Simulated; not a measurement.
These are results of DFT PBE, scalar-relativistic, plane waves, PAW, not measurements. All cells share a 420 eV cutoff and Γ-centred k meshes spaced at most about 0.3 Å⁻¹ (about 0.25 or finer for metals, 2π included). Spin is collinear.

Each guess is relaxed in cell and atoms at zero pressure, on a coarse mesh first where it starts far from rest and then on a converged one. The steps can't lower the symmetry of the start, but it can rise. Energies are static (0 K, no zero-point motion).

Two unrelaxed guesses for MnAlC4N4:

Guess 1. (collinear spin from parallel moments)

```
Mn Al C N
1.0
     3.40250   -3.58857    0.00000
     3.40250    3.58857    0.00000
     0.00000    0.00000    7.17713
Mn Al C N
1 1 4 4
Direct
  0.50000 0.50000 0.50000
  0.00000 0.00000 0.00000
  0.18473 0.81527 0.81527
  0.81527 0.18473 0.18473
  0.18473 0.81527 0.18473
  0.81527 0.18473 0.81527
  0.30000 0.70000 0.70000
  0.70000 0.30000 0.30000
  0.30000 0.70000 0.30000
  0.70000 0.30000 0.70000
```

Guess 2. (collinear spin from parallel moments)

```
Mn Al C N
1.0
     5.85491    0.00000    0.00000
     0.00000    5.85491    0.00000
     0.00000    0.00000    5.85491
Mn Al C N
1 1 4 4
Direct
  0.00000 0.00000 0.00000
  0.50000 0.50000 0.50000
  0.19111 0.19111 0.19111
  0.19111 0.80889 0.80889
  0.80889 0.19111 0.80889
  0.80889 0.80889 0.19111
  0.30648 0.30648 0.30648
  0.30648 0.69352 0.69352
  0.69352 0.30648 0.69352
  0.69352 0.69352 0.30648
```

Question: Do they relax into the same structure? If not, which is lower?

Answer: No. Guess 2 ends lower, by 221 meV/atom. Guess 1: Cmmm at 17.5 Å³/atom → Cmmm at 20.4 Å³/atom; Guess 2: P-43m at 20.1 Å³/atom → P-43m at 19.2 Å³/atom. The shortest distance is 1.17 Å (C–N) in the end of guess 1 and 1.18 Å (C–N) in the end of guess 2. End of guess 1. Conventional cell: a = 7.155 Å, b = 7.958 Å, c = 7.163 Å. Al has 4 C at 1.99 Å; Mn has 4 N at 1.90 Å; C is surrounded by 1 N at 1.17 Å and 1 Al at 1.99 Å; N is surrounded by 1 C at 1.17 Å and 1 Mn at 1.90 Å. End of guess 2. Conventional cell: a = 5.768 Å. Around Al lie 4 N at 1.84 Å; around Mn lie 4 C at 1.97 Å; around C lie 1 N at 1.18 Å and 1 Mn at 1.97 Å; around N lie 1 C at 1.18 Å and 1 Al at 1.84 Å.

Ends held by symmetry can be saddle points. Even the lowest of the cells shown lies +0.12 eV/atom against the elements. Weakly bound directions are ill-defined at this level, which has no dispersion term (Cmmm), and this can change margins and order among such cells. In such compounds of Mn a zero gap at this level may well be an artefact, since no Hubbard U is applied. The magnetic state reached may not be the lowest. Some candidate types were left out of the draw beforehand, so a known form may be missing.
